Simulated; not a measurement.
Runs of the program on Hf2N. It takes space group F-43m (No. 216, cubic). The conventional cell has a = 6.173 Å, b = 6.173 Å, c = 6.173 Å, α = 90.00°, β = 90.00°, γ = 90.00°. Hf (site symmetry -43m) has 4 Hf at 2.67 Å as nearest neighbours. Hf (site symmetry -43m) has 4 Hf at 2.67 Å and 4 N at 2.67 Å as nearest neighbours. N (site symmetry -43m) is surrounded by 4 Hf at 2.67 Å. The cell was built by a generator and needn't be a form met in nature.

| screening (1/Å) | share of exact exchange | gap on the mesh (eV) | pressure (GPa) |
| --- | --- | --- | --- |
| 0.2 | 0.3 | none | -1.4 |
| 0.4 | 0.25 | none | -0.6 |
| 0.2 | 0.25 | none | -1.2 |
| 0.15 | 0.25 | none | -1.4 |
| 0.2 | 0.4 | none | (a) |

Alike in all rows: task single point; level HSE06 form with a typed share of exact exchange; potentials or basis built-in PAW; no spin polarisation; cell as given; k mesh 4 × 4 × 4; cutoff (eV) 420; smearing fermi-dirac 0.05 eV; the mesh is coarse, so values aren't converged.

Fill in the values left out.

(a) -1.6.

Caveats: all runs use coarse meshes; the PAW data sets come from PBE, with cores solved anew for the run's functional, which leaves a small shift of forces and pressure; the thresholds are loose for stress.

A k mesh can miss the band edges, and the runs leave out spin-orbit coupling on Hf.

A gap of «none» marks a metal or a gap under the smearing width.

Cost: 5 timed runs behind this (inputs of 3 atoms) took 12 to 25 s of wall time each (median 21 s), on one NVIDIA H100 GPU, with 2 threads of AMD EPYC 7R13 (Zen 3). The hosts were shared, and the program was a development build.
